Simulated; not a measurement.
Kick test of a cell of MnAs

The cell was reached from a generator's guess, though it ends in a space group that the part of the Crystallography Open Database at hand lists for this formula.

These are results of DFT PBE, scalar-relativistic, plane waves, PAW, not measurements. Plane waves to 420 eV, a k mesh through Γ of 12×12×8 on the computed 4-atom cell and Gaussian smearing (0.10 eV); collinear spin from starting moments 3.2 3.2 -0.1 -0.1 μB.

The cell below (4 atoms, space group P6_3/mmc (No. 194)) is relaxed within its symmetry.

```
Mn As
1.0
     3.65622    0.00000    0.00000
    -1.82811    3.16638    0.00000
     0.00000    0.00000    5.50240
Mn As
2 2
Cartesian
  0.0000 0.0000 2.7512
  0.0000 0.0000 0.0000
  0.0000 2.1109 4.1268
  1.8281 1.0555 1.3756
```

For the test a repeat of it with 8 atoms (edges 3.66, 3.66, 11.00 Å) was strained at random (σ = 1.5 % a component), the atoms were moved at random (σ = 0.15 Å), and all was relaxed again on a coarse 6×6×2 mesh (in the run’s order of axes) with 0.20 eV smearing, with no symmetry imposed.

Another magnetic order may lie lower.

Task: Is the structure stable against such a distortion?

Result: It returns, within 1 meV/atom of the unmoved cell on that mesh and with the same symmetry when read at 0.1 Å. So it is stable against the distortions that fit this cell and that this random move excites. Modes that don't fit the cell aren't tested.

Wall times, where recorded: PBE single point (8 atoms), 10 s; PBE cell relaxation (2 runs, 4 to 8 atoms), 39 s to 3 min each. They ran on one thread of AMD EPYC 9R45 (Zen 5). Launch command: `dft run input.yaml --threads 1 --pin off --max-ram 2560MiB --backend cpu --events-out ev --progress --plain --runs-dir out`. The times give a sense of scale, and aren't a controlled comparison. The hosts were shared, so the times are rough. The program was a development build.
